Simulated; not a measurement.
## MgTe₂ (Pa-3) at 2 levels of theory

One geometry, relaxed with PBE; plane waves with PAW potentials, scalar-relativistic. No spin polarisation. Gaps are the least over mesh and band path; pressure is positive in compression.

```
CELL_PARAMETERS angstrom
7.10887 0.00000 0.00000
0.00000 7.10887 0.00000
0.00000 0.00000 7.10887
ATOMIC_POSITIONS crystal
Mg 0.00000 0.00000 0.00000
Mg 0.50000 0.00000 0.50000
Mg 0.00000 0.50000 0.50000
Mg 0.50000 0.50000 0.00000
Te 0.38672 0.38672 0.38672
Te 0.11328 0.61328 0.88672
Te 0.61328 0.88672 0.11328
Te 0.88672 0.11328 0.61328
Te 0.61328 0.61328 0.61328
Te 0.88672 0.38672 0.11328
Te 0.38672 0.11328 0.88672
Te 0.11328 0.88672 0.38672
```

```tsv
level	cutoff (eV)	k mesh	gap (eV)	pressure (GPa)
PBE	420	4×4×4	1.13	0.0
```

Q: What comes out on the same cell with PBEsol?

A:
```tsv
level	cutoff (eV)	k mesh	gap (eV)	pressure (GPa)
PBEsol	420	4×4×4	1.07	-1.9
```

Spin-orbit coupling matters for the bands of heavy elements and is left out.

The cell was reached from a generator's guess, though it ends in a space group that the part of the Crystallography Open Database at hand lists for this formula.

Wall times with 12 atoms in the input, where recorded: PBE cell relaxation (2 runs), 48 to 99 s each; PBEsol single point, 3.2 min; PBE single point, 3.3 min. They ran on one thread of Arm Neoverse V1. Each time covers all that its run computed. The hosts were shared, so the times are rough. The program was a development build.
